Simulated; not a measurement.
B started on a C site in diamond, 64 atoms, charge −1

All numbers come from an electronic-structure code (PAW, plane waves, no spin–orbit coupling) at the single k point (¼, ¼, ¼) without its symmetry partners. The atoms were relaxed with PBEsol in a fixed cell; other functionals are single points on those atoms unless said otherwise. The valence top and gap of the host come from its small cell on a dense mesh, with the band extrema sought between the mesh points, lined up by the mean potential, PBEsol gap 4.03 eV. The charge correction uses an assumed dielectric constant of 5.7.

Cell: a = 7.108 Å, b = 7.108 Å, c = 7.108 Å, α = 90.00°, β = 90.00°, γ = 90.00°.

Nearest atoms after relaxation, from the placed atom (for vacancies from the middle of the vacant sites): C at 1.58 Å, C at 1.58 Å, C at 1.58 Å, C at 1.58 Å, C at 2.52 Å, C at 2.52 Å, C at 2.52 Å, C at 2.52 Å.

Chemical potentials μ are those of reference phases of the elements at zero temperature by the same functional (the usual solids, diamond for C, grey Sn, and the molecules H2, N2, O2, F2, Cl2, Br2 and S8).

```csv
functional,E(defect) − E(host) − Σ nμ + q·E_VBM (eV),monopole (eV),alignment (eV),formation energy at E_F = VBM (eV),moment (μB),"wall time, shared host"
PBEsol,1.07,0.50,0.02,1.59,0 (no spin),8.1 s on NVIDIA H100 (relaxation)
```

Q: How does the monopole term follow by hand for this cubic cell?

A: q²·α·e²/(4πε₀)/(2εL) with the Madelung constant α = 2.837 and e²/4πε₀ = 14.40 eV·Å: 1 × 2.837 × 14.40 / (2 × 5.7 × 7.108) = 0.50 eV.

One k point and a cell of this size can leave errors of several tenths of an eV in such numbers.
